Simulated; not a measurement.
System: FeF2, 6 atoms in the cell.

Computed with PBE, plane waves, PAW datasets (generated hard set) (development build).

Cutoff 700 eV; k-mesh 4×4×6 Γ-centred; fixed occupations; starting moments Fe1 4, Fe2 -4 μB.

```xyz
6
Lattice="4.7000 0.0000 0.0000 0.0000 4.7000 0.0000 0.0000 0.0000 3.3100" Properties=species:S:1:pos:R:3:forces:R:3 pbc="T T T" pressure_GPa=2.57
Fe    0.0000    0.0000    0.0000    0.0000    0.0000    0.0000
Fe    2.3500    2.3500    1.6550    0.0000    0.0000    0.0000
F     1.4100    1.4100    0.0000   -0.0434   -0.0434    0.0000
F     3.2900    3.2900    0.0000    0.0434    0.0434    0.0000
F     3.7600    0.9400    1.6550   -0.0434    0.0434    0.0000
F     0.9400    3.7600    1.6550    0.0434   -0.0434    0.0000
```

Forces are in eV/Å.

```
Largest force        : 0.061 eV/Å on F3 and F4 and F5 and F6
Net moment           : 0.00 μB
Gap on the mesh      : 0.43 eV
Valence electrons    : 60
Irreducible k-points : 28
CPU time             : about 40 core-seconds on a shared host
```

The stress includes the program's correction for the finite plane-wave basis.

A gap read on the mesh is an upper bound of this method's gap, since the mesh can miss a band edge. The k-mesh is modest, so these values aren't fully converged in k. One magnetic order was tried; another may lie lower. Semilocal functionals give gaps that mostly lie well below measured ones.
